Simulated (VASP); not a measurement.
CuO:

```
Cu O
1.0
     0.00000    2.32725    2.32725
     2.32725    0.00000    2.32725
     2.32725    2.32725    0.00000
Cu O
1 1
Direct
  0.00000 0.00000 0.00000
  0.25000 0.25000 0.25000
```

Measurements of this composition are mostly on another form, of space group No. 15.

- Program: VASP 6.6.1
- Task: relaxation of cell and atoms
- Functional: r2SCAN
- Dispersion: rVV10
- Potentials or basis: VASP PAW PBE potentials, release 64 (Cu, O)
- Cutoff: 600 eV
- k mesh: 10 × 10 × 10
- Occupations: gaussian, width 0.05 eV
- Spin: no spin polarisation

At the start: pressure -15.8 GPa; volume 12.60 Å³/atom.

Q: How do energy, volume and symmetry change on relaxing?

A: Over 3 steps the energy falls by 87.0 meV/atom and the volume is 11.05 Å³/atom (-12.3 %); space group F-43m (No. 216, to 0.05 Å).

Step by step:
```tsv
step	energy change (eV)	largest force (eV/Å)	pressure (GPa)	volume (Å³)
1	0.0000	0.0000	-15.82	25.21
2	-0.1398	0.0000	9.94	20.94
3	-0.1741	0.0000	-0.10	22.10
```

Final structure:
```
CELL_PARAMETERS angstrom
0.00000 2.22728 2.22728
2.22728 0.00000 2.22728
2.22728 2.22728 0.00000
ATOMIC_POSITIONS crystal
Cu 0.00000 0.00000 0.00000
O 0.25000 0.25000 0.25000
```

Caveat: the PAW data sets were made with another functional, which shifts forces and pressure a little; an odd number of electrons without spin polarisation forces a metal; a magnetic or distorted state may lie lower; the run has no spin polarisation.

The VASP run behind this (2 atoms in its input) needed 3.7 min on one MPI rank of Intel Xeon Platinum 8488C (Sapphire Rapids). Command: `mpirun -np 1 vasp_std > vasp.out`. The host was shared, so the time is rough.
